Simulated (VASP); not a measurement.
Wanted: the native input for a VASP 6.6.1 run.

- Task: single point
- Functional: PBE
- Potentials or basis: VASP PAW PBE potentials, release 64 (Ta_pv, Si)
- Cutoff: 520 eV
- k mesh: 6 × 6 × 6
- Occupations: gaussian, width 0.1 eV
- Spin: no spin polarisation
- Dipole correction: no
- Further INCAR settings: ALGO = Fast; EDIFF = 1e-07; NBANDS = 47

The structure of Ta3Si lies in POSCAR:

```
Ta3Si
1.0
    2.7720913460      1.6004676848      5.6042277345
   -2.7720913460      1.6004676848      5.6042277345
    0.0000000000     -3.2009353697      5.6042277345
Ta Si
6 2
Direct
    0.1079488336      0.4203630996      0.7811141659
    0.7811141659      0.1079488336      0.4203630996
    0.4203630996      0.7811141659      0.1079488336
    0.8920511664      0.5796369004      0.2188858341
    0.2188858341      0.8920511664      0.5796369004
    0.5796369004      0.2188858341      0.8920511664
    0.3319793696      0.3319793696      0.3319793696
    0.6680206304      0.6680206304      0.6680206304
```

The cell was built by a generator and needn't be a form met in nature.

The input as run:

INCAR

```
SYSTEM = Ta3Si
PREC     = Accurate       ! precision mode
ENCUT    = 520            ! plane-wave cutoff, eV
EDIFF    = 1E-7           ! SCF threshold, eV
ISMEAR   = 0              ! smearing method
SIGMA    = 0.1            ! smearing width, eV
LREAL    = .False.        ! projectors in reciprocal space
LASPH    = .True.         ! aspherical terms in the spheres
NELM     = 100            ! most SCF steps
ALGO     = Fast           ! electronic algorithm
ISIF     = 2              ! what is computed and relaxed
LWAVE    = .False.        ! write WAVECAR
LCHARG   = .True.         ! write CHGCAR
GGA      = PE             ! functional
LELF     = .True.         ! ELF
LVHAR    = .True.       
NBANDS   = 47             ! bands
```

KPOINTS

```
Automatic mesh
0
Gamma
  6 6 6
  0 0 0
```

Potentials or basis: VASP PAW PBE potentials, release 64 (Ta_pv, Si).

Command:

```sh
$ cat potpaw_PBE.64/Ta_pv/POTCAR potpaw_PBE.64/Si/POTCAR > POTCAR
$ mpirun -np 1 vasp_std > vasp.out
```

It gave:

The pressure is 0.0 GPa and the largest force is 0.031 eV/Å. The band gap on the k mesh is none (metal or under the smearing width).

Run time: 7.1 min on 1 thread of Intel(R) Xeon(R) Platinum 8259CL CPU @ 2.50GHz (Skylake/Cascade Lake), with other jobs on the host, peak memory 0.44 GiB.
